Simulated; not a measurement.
Ribbons are cut from the relaxed SiC monolayer (P-6m2, bond 1.79 Å, gap on the mesh 2.54 eV); N counts dimer lines (armchair) or zigzag chains, and the edge energy is per length, the mean of both edges over the sheet.

All numbers below come from DFT PBE, scalar-relativistic, plane waves, PAW.

Settings: cutoff 420 eV, Γ-centred mesh 1×1×6 on the computed 10-atom cell, Gaussian smearing of 0.05 eV; no spin polarisation.

Start (armchair, N = 5):

```
Si C
1.0
    15.20000    0.00000    0.00000
     0.00000    9.30000    0.00000
     0.00000    0.00000    5.36347
Si C
5 5
Direct
  0.70372 0.50000 0.33333
  0.50000 0.50000 0.33333
  0.60186 0.50000 0.83333
  0.29628 0.50000 0.33333
  0.39814 0.50000 0.83333
  0.60186 0.50000 0.16667
  0.70372 0.50000 0.66667
  0.39814 0.50000 0.16667
  0.50000 0.50000 0.66667
  0.29628 0.50000 0.66667
```

Q: Give the relaxed structure and its energy.

A: The free energy falls by 125 meV/atom.

* edge energy (eV/Å): 0.760
* period (Å): 5.384
* gap on the mesh (eV): 1.34

Relaxed structure:
```
Si C
1.0
    15.20000    0.00000    0.00000
     0.00000    9.30000    0.00000
     0.00000    0.00000    5.38433
Si C
5 5
Direct
  0.67869 0.50000 0.38179
  0.50000 0.50000 0.32060
  0.60743 0.50000 0.80785
  0.32131 0.50000 0.38179
  0.39257 0.50000 0.80785
  0.60085 0.50000 0.14290
  0.71558 0.50000 0.67987
  0.39915 0.50000 0.14290
  0.50000 0.50000 0.65458
  0.28442 0.50000 0.67987
```

Edges run without spin may have a lower magnetic state.

The run took 16 s on 4 threads of AMD EPYC 9R45 96-Core Processor (Zen 5), with other jobs on the host, peak memory 0.9 GiB.